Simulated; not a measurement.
**What moves the spin moment of the cell of FeS?**

```xyz
2
Lattice="0.0000 2.4718 2.4718 2.4718 0.0000 2.4718 2.4718 2.4718 0.0000" Properties=species:S:1:pos:R:3 pbc="T T T"
Fe    0.0000    0.0000    0.0000
S     1.2359    1.2359    1.2359
```

Atom numbers follow the list: Fe1, S2.

The cell was built from the zincblende type and relaxed in the same program, and has space group F-43m; it needn't be a known or the stable phase.

The magnetic state is the one reached from the start moments; no search over orders was made, so it needn't be the ground state.

Computed with an electronic-structure code, DFT, PBE, all-electron LAPW, scalar-relativistic.

The runs use a Γ-centred 14×14×14 k mesh, Fermi–Dirac smearing of 0.08 eV, basis error target 1 meV/atom, spin-polarised from start moments Fe1 3 μB.

In this reference run the spin moment of the cell is 0.39 μB. Each change below is made alone, on the same k mesh, with fractional coordinates held unless an atom is moved; x, y and z are the Cartesian axes. Moments of metals move by some hundredths of a μB with the k mesh.

(1) One change shifts the spin moment of the cell by -0.02 μB. Which?
A. functional r2scan
B. volume scaled by 1.03
C. no relativity
D. volume scaled by 1.06

Answers

(1) C. The others give: functional r2scan, +0.67 μB; volume scaled by 1.06, +0.19 μB; volume scaled by 1.03, +0.11 μB.

Timing: 5 timed runs behind this (inputs of 2 atoms) needed 74 s to 3.9 min of wall time each (median 94 s), on one thread of Intel Xeon Platinum 8259CL (Skylake/Cascade Lake) or Intel Xeon Platinum 8488C (Sapphire Rapids). Launch command: `dft run input.yaml --threads 1 --pin off --max-ram 3072MiB --backend cpu --events-out ev --progress --plain --runs-dir out`. The hosts were shared, and the program was a development build.
